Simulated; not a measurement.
These are results of an electronic-structure code, DFT PBE, scalar-relativistic, plane waves, PAW, not measurements. All cells share a 420 eV cutoff and Γ-centred k meshes spaced at most about 0.3 Å⁻¹ (about 0.25 or finer for metals, 2π included). Collinear spin in cells that started with moments and kept them past the coarse steps, no spin elsewhere.

Temperature and zero-point effects are left out. All come from trial cells, and lower structures may exist.

Question: Which of these relaxed structures of VMoSe4 is the lowest in energy?
A. Space group P-6m2 (No. 187), hexagonal, a = 3.330 Å, c = 15.098 Å. V has 6 Se at 2.50 Å; Mo is surrounded by 6 Se at 2.54 Å; around Se on its first site lie 3 Mo at 2.54 Å; Se on its second site has 3 V at 2.50 Å.
B. Space group P2/m (No. 10), monoclinic, a = 5.750 Å, b = 3.315 Å, c = 7.346 Å, β = 90.3°. V is surrounded by 6 Se at 2.50 Å, 2 V at 3.31 Å and 4 Mo at 3.32 Å; around Mo lie 6 Se at 2.54–2.55 Å, 2 Mo at 3.31 Å and 4 V at 3.32 Å; around Se on its first site lie 1 V at 2.50 Å and 2 Mo at 2.55 Å; around Se on its second site lie 2 V at 2.50 Å and 1 Mo at 2.54 Å.

Answer: A. It has space group P-6m2 (No. 187); the next, B, with space group P2/m (No. 10), lies 123 meV/atom higher. Largest moments: A 0.9 μB, B no spin. Counting Se atoms around Mo and V (those within 1.25 times the shortest such distance or 1.15 times the sum of covalent radii), the lowest and the next both have V 6, Mo 6.

Weakly bound directions are ill-defined at this level, which has no dispersion term (P-6m2, P2/m), and this can change margins and order among such cells. In P2/m an odd number of electrons in the primitive cell allows no gap without spin; a larger cell or a magnetic state could open one. No Hubbard U is applied to the 3d shell of V. The magnetic state reached may not be the lowest. Trial moments died out on the coarse mesh in P2/m; another magnetic start might hold. Cells relaxed within their symmetry can be saddle points. Some types were kept out of the candidates beforehand, so the set may lack a known form.

Wall times with 6 atoms in the input, where recorded: PBE single point, 48 s; PBE cell relaxation (2 runs), 2.1 to 7.2 min each. They ran on one thread of Intel Xeon 6975P-C (Granite Rapids). Launch command: `dft run input.yaml --threads 1 --pin off --max-ram 2560MiB --backend cpu --events-out ev --progress --plain --runs-dir out`. This isn't a like-for-like benchmark. The hosts were shared, so the times are rough. The program was a development build.
